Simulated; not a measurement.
What spin-orbit coupling changes at the PbI2 (0 0 1) surface (computed).

Miller indices refer to the conventional cell of R-3m (No. 166), a = 4.540 Å, b = 4.540 Å, c = 21.448 Å, α = 90.00°, β = 90.00°, γ = 120.00°.

The slab after a scalar-relativistic relaxation:

```xyz
6
Lattice="4.5405 0.0000 0.0000 -2.2702 3.9322 0.0000 0.0000 0.0000 25.8736" Properties=species:S:1:pos:R:3 pbc="T T T"
I     0.0000    0.0000    7.5000
Pb    2.2702    1.3107    9.3621
I     0.0000    2.6214   11.2242
I     2.2702    1.3107   14.6494
Pb    0.0000    2.6214   16.5115
I     0.0000    0.0000   18.3736
```

Theory: PBEsol, plane waves and PAW, once scalar-relativistic and once with spin-orbit coupling.

Plane waves to 420 eV, a k mesh through Γ of 6×6×1 on the computed 6-atom cell and Gaussian smearing (0.05 eV). The cell repeats along c with a dipole correction in the vacuum.

Slab and bulk are both computed again with spin-orbit coupling at the same atoms and cell; the bulk's mesh is 9×9×9 with a smearing of 0.02 eV.

```json
{"quantity": "surface energy (J/m²)", "without": "0.017", "with spin-orbit coupling": "0.018"}
{"quantity": "gap of the slab (eV)", "without": "2.365", "with spin-orbit coupling": "1.630"}
{"quantity": "gap of the bulk on its mesh (eV)", "without": "2.212", "with spin-orbit coupling": "1.453"}
```

The surface energy hardly changes. The slab's gap goes from 2.37 to 1.63 eV. At these atoms the largest force component with spin-orbit coupling is 0.026 eV/Å, so the scalar-relativistic geometry holds well.

The cut is weakly bound and this functional has no dispersion correction, so the surface energy is likely too low.

On a slab of finite thickness, changes under about 0.01 J/m² or 0.05 eV aren't settled.  The CdCl2 structure is a prototype's; whether PbI2 takes it wasn't checked.

Spin-orbit coupling strongly narrows the gap but leaves the cleavage energetics essentially untouched. The conduction-band edge of PbI2 is mainly Pb 6p, and coupling splits these states and pulls the j = 1/2 branch down. The valence edge, an antibonding mixture of I 5p and Pb 6s, shifts less. The similar narrowing in slab and bulk suggests an effect local to the atoms rather than one created by the surface. The surface energy barely responds because the cut runs between iodine layers and breaks no Pb–I bonds, so the relativistic energy contributions largely cancel between slab and bulk.

The slab's wider gap is consistent with confinement and lost interlayer coupling, though the different k sampling may also contribute. With coupling, the bulk gap of 1.453 eV falls well below experiment, as expected of a semilocal functional. The scalar-relativistic value of 2.212 eV looks more realistic only because the missing spin-orbit coupling partly offsets that underestimate, so it isn't evidence of a better description of the band edges.

Wall time of the runs, where recorded: PBEsol single point (3 atoms), 10 s; PBEsol relaxation (6 atoms), 15 s; PBEsol cell relaxation (3 atoms), 46 s; PBEsol single point with spin-orbit coupling (2 runs, 3 to 6 atoms), 29 s to 6.1 min each. They ran on 2 threads of Intel Xeon Platinum 8488C (Sapphire Rapids). Launch command: `dft run input.yaml --threads 2 --pin off --max-ram 4096MiB --backend cpu --events-out ev --progress --plain --runs-dir out`. Each time covers all that its run computed. The hosts were shared with other jobs. The program was a development build.
